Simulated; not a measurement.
# Computed properties of PdCl2

```xyz
3
Lattice="0.0000 3.1489 3.1489 3.1489 0.0000 3.1489 3.1489 3.1489 0.0000" Properties=species:S:1:pos:R:3 pbc="T T T"
Pd    0.0000    0.0000    0.0000
Cl    1.5745    1.5745    1.5745
Cl    4.7234    4.7234    4.7234
```

Atoms are numbered in the order listed.

The structure comes from a relaxation in the same program, started in the fluorite type, and has space group Fm-3m. Whether it is a known phase or the ground state wasn't checked.

Spin polarisation is left out, and whether a magnetic state lies lower isn't shown here.

Levels of theory: DFT, PBE, all-electron LAPW, scalar-relativistic; DFT, PBE, PAW with the program's default frozen-core files, scalar-relativistic.

For LAPW: a Γ-centred 13×13×13 k mesh, Fermi–Dirac smearing of 0.08 eV, basis error target 1 meV/atom, no spin polarisation. PAW takes a cutoff of 420 eV at this cell. The runs share mesh, smearing and spin set-up. Values come from LAPW unless marked.

- Volume per atom: 140.5 bohr³
- Pressure at this cell: -0.4 kbar

Problem. Band gap: what does the calculation give?

Solution. None at this level of theory (metallic, semimetallic, or a small gap that the functional closes).

Problem. Predict this quantity. Bader charges (from the PAW run).

Solution. Pd1 +0.70, Cl2 -0.35 e.

Problem. Predict this quantity. Density of states at the Fermi level (0.2 eV bin).

Solution. 10.77 states/eV per cell.

Problem. Give the computed value. Löwdin charges (with 0.20 e of the cell spilling out of the atomic basis, so their sizes and signs hang on that basis).

Solution. Pd1 1.07, Cl2 -0.43 e.

Of two timed runs behind this (inputs of 3 atoms), the shorter took 22 s of wall time and the longer 41 s, on one thread (processor not recorded). The program was a development build.
